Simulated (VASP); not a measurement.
Set up this calculation in VASP 6.6.1, as the native input.

```yaml
Task: single point
Functional: PBE
Dispersion: D3(BJ)
Potentials_or_basis: VASP PAW PBE potentials, release 64 (Al, N)
Cutoff: 520 eV
k_mesh: 9 × 9 × 1
Occupations: gaussian, width 0.05 eV
Spin: no spin polarisation
Dipole_correction: yes
Further_INCAR_settings: ALGO = Normal; EDIFF = 1e-06; NBANDS = 16
```

The structure of AlN lies in POSCAR:

```
AlN
1.0
    3.1214342214      0.0000000000      0.0000000000
   -1.5607171107      2.7032413320      0.0000000000
    0.0000000000      0.0000000000     17.5000000000
Al N
2 2
Direct
    0.3333333333      0.6666666667      0.2571428571
    0.3333333333      0.6666666667      0.5028571429
    0.6666666667      0.3333333333      0.2571428571
    0.6666666667      0.3333333333      0.5028571429
```

The cell was built by a generator and needn't be a form met in nature.

These files were run (other wordings do the same):

INCAR

```
ALGO = Normal ; DIPOL = 0.5 0.5 0.380
EDIFF = 1E-6 ; ENCUT = 520
GGA = PE ; IDIPOL = 3
ISIF = 2 ; ISMEAR = 0
IVDW = 12 ; LASPH = True
LCHARG = False ; LDIPOL = True
LREAL = False ; LWAVE = False
NBANDS = 16 ; NELM = 100
PREC = Accurate ; SIGMA = 0.05
```

KPOINTS

```
k-points
0
Gamma
  9 9 1
```

Potentials or basis: VASP PAW PBE potentials, release 64 (Al, N).

Command:

```sh
$ cat potpaw_PBE.64/Al/POTCAR potpaw_PBE.64/N/POTCAR > POTCAR
$ mpirun -np 1 vasp_std > vasp.out
```

Results of the run:

The largest force is 0.053 eV/Å and the band gap on the k mesh is 2.43 eV, indirect (least direct gap 3.23 eV). The dispersion energy per atom is -0.117 eV.

Run time: 31 s on 1 thread of Intel(R) Xeon(R) Platinum 8488C (Sapphire Rapids) (shared host), peak memory 0.26 GiB.
